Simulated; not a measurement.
Squeezing TlF

```
CELL_PARAMETERS angstrom
0.00000 2.78654 2.78672
2.78581 0.00000 2.78672
2.78581 2.78654 0.00000
ATOMIC_POSITIONS crystal
Tl 0.00000 0.00000 0.00000
F 0.50000 0.50000 0.50000
```

The base volume is that of a database entry, with shape and atoms relaxed on PAW files at held volume, so it needn't be at zero pressure; the structure needn't be the stable phase, at rest or compressed.

Its volume is scaled, and at each volume shape and atoms are relaxed on PAW files; all methods then take that cell.

Level of theory: DFT with PBEsol, scalar-relativistic, in the program; a Γ-centred 9×9×9 k mesh, Fermi–Dirac smearing of 0.03 eV, no spin polarisation. LAPW: all electrons, basis error target 1 meV/atom; PAW: frozen-core files, cutoff 420 eV; crystal datasets: all electrons, by PAW datasets that the program makes for each cell.

Energies are extrapolated to zero smearing and count from the unscaled cell; pressure is positive in compression; gaps take the mesh and a band path. No temperature or zero-point motion is included.

Spin–orbit coupling is left out, which matters for the heavy atoms. The PAW files were made under PBE.

| V/V0 | V (Å³/atom) | P LAPW (GPa) | ΔE LAPW (eV/atom) | P PAW − LAPW (GPa) | ΔE PAW − LAPW (meV/atom) | gap (eV) | space group | shortest distance (Å) |
| --- | --- | --- | --- | --- | --- | --- | --- | --- |
| 1.00 | 21.63 | -0.90 | 0.000 | 0.01 | 0.0 | 1.92 | Fm-3m | 2.786 |
| 0.75 | 16.22 | 19.90 | 0.230 | 0.00 | 0.4 | 0.69 | Fm-3m | 2.531 |
| 0.45 | 9.73 | 207.0 | 3.447 | 0.35 | 4.3 | 0.36 | Fm-3m | ? |
| 0.40 | 8.65 | 317.7 | 5.188 | 0.72 | 7.8 | – | Fm-3m | ? |

Problem. Give the missing entry: row "0.40", column "shortest distance (Å)".

Solution. 2.053.

Problem. What belongs in the row "0.45", column "shortest distance (Å)"?

Solution. 2.135.

Problem. At the smallest volume, how far do crystal datasets lie from LAPW in pressure?

Solution. crystal datasets: 0.00 GPa, on a LAPW pressure of 317.7 GPa.

Problem. How do the Löwdin populations by LAPW change from the unscaled cell to the last row?

Solution. Tl 5s 1.99 → 1.96, Tl 6s 1.78 → 1.27, Tl 6p 0.73 → 1.39, Tl 5d 9.99 → 9.94, F 2p 5.57 → 5.50 electrons an atom. These are projections on the shells that the free atoms fill; 0.03 e a cell lies outside them at the start and 0.08 e at the end.

Cost: 9 timed runs behind this (inputs of 2 atoms) needed 1.9 to 40 s of wall time each (median 12 s), on one thread of AMD EPYC 7R43 (Zen 3). Launch command: `dft run input.yaml --threads 1 --pin off --max-ram 2048MiB --backend cpu --events-out ev --progress --plain --runs-dir out`. The hosts were shared, and the program was a development build.
